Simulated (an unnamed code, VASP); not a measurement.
**Two plane-wave programs on Cr**

```
CELL_PARAMETERS angstrom
2.80022 0.00000 0.00000
0.00000 2.80022 0.00000
0.00000 0.00000 2.82203
ATOMIC_POSITIONS crystal
Cr 0.00000 0.00000 0.00000
Cr 0.50000 0.50000 0.50000
```

Alike in both runs: functional PBEsol; k mesh 18 × 18 × 18; occupations methfessel-paxton of order 1, width 0.1 eV; no spin polarisation.

The unnamed code relaxed the structure, and its values are those at the end. VASP's run is a single point on that final structure, the one shown.

```csv
,VASP,unnamed code
version,VASP 6.6.1,unnamed code
potentials or method,"VASP PAW PBE potentials, release 64 (Cr_pv)","scalar-relativistic, plane waves, PAW"
plane-wave cutoff (eV),520,420
valence electrons in the cell,24,28
```

```tsv
	VASP	unnamed code	unnamed code less VASP
gap on the k mesh at the Fermi level (eV)	none	none	-
pressure (GPa)	1.5	2.1	+0.57
```

A gap of «none» marks a metal or a gap that the smearing closes. The functional is the same, so the differences come from potentials, cutoffs and numerics. The two sets of potentials don't hold the same shells in valence.

Caveats: the PAW data sets were made with another functional, which shifts forces and pressure a little (VASP); the run has no spin polarisation. Spin polarisation is off, so any magnetic state and its effect on volume and gap are missing.

Time and hardware:

|  | unnamed code | VASP |
| --- | --- | --- |
| wall time | 5.6 s | not given |
| run on | 4 threads | 1 core |
| processor | Intel Xeon 6975P-C (Granite Rapids) | Intel Xeon Platinum 8488C (Sapphire Rapids) |
| launch command | `dft run input.yaml --threads 4 --pin off --max-ram 12288MiB --backend cpu --events-out ev --progress --plain --runs-dir out` | `mpirun -np 1 vasp_std > vasp.out` |

Each time is that of a single run on a host shared with other jobs, which can slow it. The unnamed code's time covers its whole relaxation, of 3 steps. The unnamed code was a development build.
